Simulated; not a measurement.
All numbers below come from DFT PBE, scalar-relativistic, plane waves, PAW. Cutoff 420 eV, Γ-centred meshes of about 0.25 Å⁻¹ or finer for metals and 0.3 Å⁻¹ for insulators (2π included), Gaussian smearing. No spin polarisation.

These relaxed cells of Sc₂GaAs₃ all derive from the rock-salt structure, more or less distorted, and differ in how Sc and Ga are arranged on its sites.

Cell 1.

```
CELL_PARAMETERS angstrom
-1.91073 1.91073 8.53076
1.91073 -1.91073 8.53076
1.91073 1.91073 -8.53076
ATOMIC_POSITIONS crystal
Sc 0.66856 0.66856 0.00000
Sc 0.33144 0.33144 0.00000
Ga 0.00000 0.00000 0.00000
As 0.83189 0.83189 0.00000
As 0.16811 0.16811 0.00000
As 0.50000 0.50000 0.00000
```

Cell 2.

```
CELL_PARAMETERS angstrom
-1.93374 2.73106 5.89033
1.93374 -2.73106 5.89033
1.93374 2.73106 -5.89033
ATOMIC_POSITIONS crystal
Sc 0.66704 0.66704 0.00000
Sc 0.33296 0.33296 0.00000
Ga 0.00000 0.00000 0.00000
As 0.16422 0.66422 0.50000
As 0.83578 0.33578 0.50000
As 0.50000 0.00000 0.50000
```

Cell 3.

```
CELL_PARAMETERS angstrom
3.34011 -5.77726 0.00000
3.34011 5.77726 0.00000
-2.22418 0.00000 6.42772
ATOMIC_POSITIONS crystal
Sc 0.00000 0.00000 0.50000
Sc 0.33623 0.66377 0.50000
Sc 0.66377 0.33623 0.50000
Sc 0.50000 0.50000 0.00000
Ga 0.83179 0.16820 0.00000
Ga 0.16820 0.83179 0.00000
As 0.41696 0.07784 0.75265
As 0.92217 0.58304 0.24735
As 0.58304 0.92217 0.24735
As 0.07784 0.41696 0.75265
As 0.75825 0.75825 0.75660
As 0.24175 0.24175 0.24340
```

Cell 4.

```
CELL_PARAMETERS angstrom
3.83885 0.00000 0.00000
-1.91943 3.32454 0.00000
0.00000 0.00000 9.61261
ATOMIC_POSITIONS crystal
Sc 0.66667 0.33333 0.66549
Sc 0.33333 0.66667 0.33451
Ga 0.00000 0.00000 0.00000
As 0.00000 0.00000 0.50000
As 0.66667 0.33333 0.16012
As 0.33333 0.66667 0.83988
```

**Question.** Rank the orderings by energy per atom.

**Answer.** Cell 1 (I4/mmm) is lowest; cell 4 (P-3m1) lies 43 meV/atom higher, cell 2 (Immm) lies 62 meV/atom higher and cell 3 (C2/m) lies 79 meV/atom higher. Cell 1, 20.8 Å³/atom, no gap on its mesh: Sc is surrounded by 6 As at 2.70–2.88 Å; Ga has 4 As at 2.70 Å and 2 As at 2.87 Å; As on a site of symmetry 4mm is surrounded by 5 Sc at 2.70–2.79 Å and 1 Ga at 2.87 Å; As on a site of symmetry 4/mmm has 4 Ga at 2.70 Å and 2 Sc at 2.88 Å. Cell 4, 20.4 Å³/atom, no gap on its mesh: around Sc lie 6 As at 2.73–2.78 Å; around Ga lie 6 As at 2.70 Å; around As on a site of symmetry -3m lie 6 Sc at 2.73 Å; around As on a site of symmetry 3m lie 3 Ga at 2.70 Å and 3 Sc at 2.78 Å. Cell 2, 20.7 Å³/atom, no gap on its mesh: around Sc lie 6 As at 2.73–2.77 Å; Ga has 6 As at 2.73–2.74 Å; around As on a site of symmetry mm2 lie 4 Sc at 2.73–2.77 Å and 2 Ga at 2.74 Å; around As on a site of symmetry mmm lie 2 Ga at 2.73 Å and 4 Sc at 2.76 Å. Cell 3, 20.7 Å³/atom, no gap on its mesh: Sc on a site of symmetry 2/m is surrounded by 6 As at 2.74–2.77 Å; around Sc on a site of symmetry 2 lie 6 As at 2.75–2.78 Å; Ga has 6 As at 2.71–2.72 Å; As on a site of symmetry 1 is surrounded by 2 Ga at 2.71–2.72 Å and 4 Sc at 2.75–2.78 Å; 2 more sites not described.

The k mesh leaves some 4 meV/atom of noise in the energy of each metallic cell. Trial moments fell under 0.15 μB along the way in Immm and P-3m1; another start might hold them. Cells relaxed within their symmetry can be saddle points. Other orderings may lie lower. Some types were kept out of the candidates beforehand, so the set may lack a known form.

Wall times, where recorded: PBE single point (2 runs, 6 atoms), 23 to 65 s each; PBE cell relaxation (4 runs, 6 to 12 atoms), 2.9 to 8.7 min each. They ran on one thread of Intel Xeon Platinum 8375C (Ice Lake). Launch command: `dft run input.yaml --threads 1 --pin off --max-ram 2560MiB --backend cpu --events-out ev --progress --plain --runs-dir out`. Each time covers all that its run computed. The hosts were shared, so the times are rough. The program was a development build.
